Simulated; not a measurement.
**What a trial cell of Ca₃O relaxes into**

The calculation used an electronic-structure code, DFT PBE, scalar-relativistic, plane waves, PAW. Cutoff 420 eV, Γ-centred k mesh, Gaussian smearing, no spin polarisation in the final step.

The start puts Ca₃O on the anti-BiF3 (D0_3) structure type (Fm-3m, No. 225), with O in place of Bi, Ca in place of F, at a guessed volume.

```xyz
4
Lattice="0.0000 3.7482 3.7482 3.7482 0.0000 3.7482 3.7482 3.7482 0.0000" Properties=species:S:1:pos:R:3 pbc="T T T"
Ca    3.7482    3.7482    3.7482
Ca    1.8741    1.8741    1.8741
Ca    5.6224    5.6224    5.6224
O     0.0000    0.0000    0.0000
```

Cell and atoms relax at zero pressure; the relaxation can't lower the symmetry of the start.

Formation energies are uncorrected and refer to the elements' standard structures at the same level (O₂ as a molecule).

(1) Which crystal results?

(2) What are its volume, energy, density and gap?

## Answers

(1) It keeps Fm-3m (No. 225). The result has the BiF3 (D0_3) structure. Conventional cell: a = 7.836 Å. Ca on Wyckoff site b (1 atom of the primitive cell) has 8 Ca at 3.39 Å and 6 O at 3.92 Å; Ca on Wyckoff site c (2 atoms of the primitive cell) has 4 Ca at 3.39 Å, 4 O at 3.39 Å and 6 Ca at 3.92 Å; O is coordinated by 8 Ca at 3.39 Å and 6 Ca at 3.92 Å.

```cif
data_structure
_symmetry_space_group_name_H-M 'Fm-3m'
_symmetry_Int_Tables_number 225
_cell_length_a 7.8358
_cell_length_b 7.8358
_cell_length_c 7.8358
_cell_angle_alpha 90.000
_cell_angle_beta 90.000
_cell_angle_gamma 90.000
_cell_volume 481.11
loop_
_atom_site_label
_atom_site_type_symbol
_atom_site_symmetry_multiplicity
_atom_site_Wyckoff_symbol
_atom_site_fract_x
_atom_site_fract_y
_atom_site_fract_z
_atom_site_occupancy
Ca1 Ca 4 b 0.50000 0.00000 0.00000 1
Ca2 Ca 8 c 0.25000 0.75000 0.75000 1
O1 O 4 a 0.00000 0.00000 0.00000 1
```

(2) The volume per atom is 30.07 Å³ and the density is 1.88 g/cm³. The energy over the elements is 0.20 eV/atom. The gap on the 10×10×10 mesh is 0 eV (a metal).

The final run used a 10×10×10 mesh on its 4-atom cell and 0.10 eV smearing. The k mesh leaves about 4 meV/atom of noise in metals. A structure relaxed within its symmetry needn't be a true minimum. The steps took roughly 60 core-seconds in all.

Cost: 3 runs of about 1 core-minutes in all, on Arm Neoverse V2 (shared hosts).